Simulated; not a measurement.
# ZrW2: the cost of one run

All numbers are computed with the Python package of the program. Level of theory: DFT LDA, plane waves, PAW.

## Step 1: Starting point

The structure is cubic, space group Fd-3m (No. 227). The conventional cell has a = 7.630 Å, b = 7.630 Å, c = 7.630 Å, α = 90.00°, β = 90.00°, γ = 90.00°. Zr (site symmetry -43m) has 12 W at 3.16 Å and 4 Zr at 3.30 Å as nearest neighbours. Around W (site symmetry -3m) lie 6 W at 2.70 Å.

The script holds or builds the structure itself.

## Step 2: The code

The input, zrw2.py:

```python
# -*- coding: utf-8 -*-
"""Energy against volume for ZrW2, with a fit."""

import dft
from ase.eos import EquationOfState
from ase.units import GPa
import numpy as np

vectors0 = np.array([
    [0.0, 3.815, 3.815],
    [3.815, 0.0, 3.815],
    [3.815, 3.815, 0.0],
])
sites = [
    ("Zr", (0.0, 0.0, 0.0)),
    ("Zr", (0.25, 0.25, 0.25)),
    ("W", (0.625, 0.625, 0.625)),
    ("W", (0.125, 0.625, 0.625)),
    ("W", (0.625, 0.625, 0.125)),
    ("W", (0.625, 0.125, 0.625)),
]


def crystal_on(cell):
    crystal = dft.Crystal(lattice=dft.Lattice.of(cell))
    for symbol, position in sites:
        crystal = crystal.atom(symbol, position)
    return crystal


def main():
    # scale the volume, keep shape and fractions
    volumes, energies = [], []
    for scale in np.linspace(0.92, 1.08, 7):
        cell = vectors0 * scale ** (1 / 3)
        calc = (
            crystal_on(cell).calculation()
            .functional("LDA")
            .occupations(dft.OccupationsMethod.FERMI_DIRAC, width=0.1)
            .basis(500)
            .kpoints(5, 5, 5)
        )
        report = calc.run(threads=1).report
        volumes.append(abs(np.linalg.det(cell)) / len(sites))
        energies.append(report["free_energy_ev"] / len(sites))
        print(f"V = {volumes[-1]:8.4f} A^3/atom  F = {energies[-1]:.5f} eV/atom")

    eos = EquationOfState(volumes, energies, eos="sj")
    v0, e0, bulk = eos.fit()
    print(f"V0 = {v0:.4f} A^3/atom, E0 = {e0:.5f} eV/atom, B = {bulk / GPa:.1f} GPa")


if __name__ == "__main__":
    main()
```

## Step 3: What the engine is handed

The package turns the script's settings into the engine's input (first run):

```yaml
crystal:
  lattice:
    - [0.0, 3.7104263720249357, 3.7104263720249357]
    - [3.7104263720249357, 0.0, 3.7104263720249357]
    - [3.7104263720249357, 3.7104263720249357, 0.0]
  atoms:
    - { symbol: Zr, position: [0.0, 0.0, 0.0] }
    - { symbol: Zr, position: [0.25, 0.25, 0.25] }
    - { symbol: W, position: [0.625, 0.625, 0.625] }
    - { symbol: W, position: [0.125, 0.625, 0.625] }
    - { symbol: W, position: [0.625, 0.625, 0.125] }
    - { symbol: W, position: [0.625, 0.125, 0.625] }
basis:
  ecutwfc: 500.0
kpoints:
  mp_grid:
    grid: [5, 5, 5]
hamiltonian:
  xc: lda
scf:
  occupations:
    method: fermi_dirac
    width: 0.1
```

## Step 4: The run

Launch:

```console
> python zrw2.py
```

Q: Estimate wall time and peak memory on 1 thread of Arm Neoverse N1, shared host.

About 37 s, with a peak of 0.47 GiB.
